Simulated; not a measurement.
The calculation used DFT PBE, scalar-relativistic, plane waves, PAW. All cells share a 420 eV cutoff and Γ-centred k meshes spaced about 0.3 Å⁻¹ or finer (0.25 for metals, 2π included). No spin polarisation.

This relaxed W₂Cl₃ cell comes from a structure search over trial cells.

```xyz
5
Lattice="3.1407 0.0000 0.0000 -1.5703 2.7199 0.0000 0.0000 0.0000 11.7342" Properties=species:S:1:pos:R:3 pbc="T T T"
W     0.0000    1.8133    6.8245
W     1.5703    0.9066    4.9097
Cl    1.5703    0.9066    8.5925
Cl    0.0000    1.8133    3.1417
Cl    0.0000    0.0000    0.0000
```

Wave vectors count in units of this cell's reciprocal vectors.

Question: Is this structure dynamically stable?

Answer: No. The phonons on a 3×3×1 q mesh of the computed 5-atom cell go imaginary, to 126i cm⁻¹ at q = (0.33, 0.33, 0.00). (Phonon run: 12×12×4 k mesh, Gaussian smearing of 0.10 eV.) A kick in a repeat of the cell lowered it by 66 meV/atom on a coarse mesh, into P-1, which no converged run confirmed. The optical modes at Γ run from 24 to 309 cm⁻¹. Around W lie 3 Cl at 2.53 Å and 3 W at 2.64 Å; Cl on a site of symmetry 3m has 3 W at 2.53 Å, 6 Cl at 3.14 Å and 3 Cl at 3.63 Å; around Cl on a site of symmetry -3m lie 6 Cl at 3.14 Å and 6 Cl at 3.63 Å (long against covalent radii, as for large ions). The phonon run warned that its eigensolver hadn't fully converged.

Weakly bound directions are ill-defined at this level, which has no dispersion term. Spin–orbit coupling, which can matter for W, is left out. An odd number of electrons in the primitive cell allows no gap without spin; a larger cell or a magnetic state could open one. Phonons of metals hang on the k mesh and the smearing.

Wall-clock times, where recorded: PBE cell relaxation (5 atoms), 83 s on one thread; PBE phonon run, 8.3 min on 3 threads. They ran on Intel Xeon at 2.7 GHz. Launch command of the longer: `dft run input.yaml --threads 3 --pin off --max-ram 7680MiB --backend cpu --events-out ev --progress --plain --runs-dir out`. The times give a sense of scale, and aren't a controlled comparison. The hosts were shared, and the program was a development build.
